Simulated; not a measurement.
Level of theory: DFT PBE, scalar-relativistic, plane waves, PAW, and for the lanthanide a 4f-in-core norm-conserving potential. Settings: cutoff 630 eV, Γ-centred meshes spaced at most about 0.3 Å⁻¹, and about 0.25 Å⁻¹ or finer for metals (2π included), Gaussian smearing. No spin polarisation.

All energies are static (0 K, no zero-point motion).

Compare these two cells of Dy2H, each relaxed at this level.

1.

```cif
data_structure
_symmetry_space_group_name_H-M 'P-3m1'
_symmetry_Int_Tables_number 164
_cell_length_a 3.6168
_cell_length_b 3.6168
_cell_length_c 5.5613
_cell_angle_alpha 90.000
_cell_angle_beta 90.000
_cell_angle_gamma 120.000
_cell_volume 63.00
loop_
_atom_site_label
_atom_site_type_symbol
_atom_site_symmetry_multiplicity
_atom_site_Wyckoff_symbol
_atom_site_fract_x
_atom_site_fract_y
_atom_site_fract_z
_atom_site_occupancy
Dy1 Dy 2 d 0.33333 0.66667 0.24432 1
H1 H 1 a 0.00000 0.00000 0.00000 1
```

2.

```cif
data_structure
_symmetry_space_group_name_H-M 'P6_3/mmc'
_symmetry_Int_Tables_number 194
_cell_length_a 3.7212
_cell_length_b 3.7212
_cell_length_c 11.0824
_cell_angle_alpha 90.000
_cell_angle_beta 90.000
_cell_angle_gamma 120.000
_cell_volume 132.90
loop_
_atom_site_label
_atom_site_type_symbol
_atom_site_symmetry_multiplicity
_atom_site_Wyckoff_symbol
_atom_site_fract_x
_atom_site_fract_y
_atom_site_fract_z
_atom_site_occupancy
Dy1 Dy 2 a 0.00000 0.00000 0.00000 1
Dy2 Dy 2 d 0.33333 0.66667 0.75000 1
H1 H 2 b 0.00000 0.00000 0.25000 1
```

Task: Which form is favoured at zero pressure, and by what margin per atom?

Result: Cell 2 is lower, by 15 meV/atom. Cell 1 has the anti-cadmium iodide type, space group P-3m1 (No. 164), 21.0 Å³/atom and no gap on its mesh; cell 2 has space group P6_3/mmc (No. 194), 22.2 Å³/atom and no gap. Counting H atoms around Dy (those within 1.25 times the shortest such distance or 1.15 times the sum of covalent radii; a slash parts the counts of unlike sites), cell 1 has Dy 3 and cell 2 has Dy 2/3. The lower one is the more open, so pressure narrows the difference. Both come from invented guesses. The lowest form computed isn't among them: it has space group P-4m2 (No. 115), 22.7 Å³/atom and lies 15 meV/atom below the best shown.

For metals, differences of a few meV/atom aren't resolved. With hydrogen, zero-point motion can shift such differences by 10 meV/atom or more. Cells relaxed within their symmetry can be saddle points. Some candidate types were left out of the draw beforehand, so a known form may be missing.

The lanthanide is trivalent by construction, without f bands, f moments or other valences.
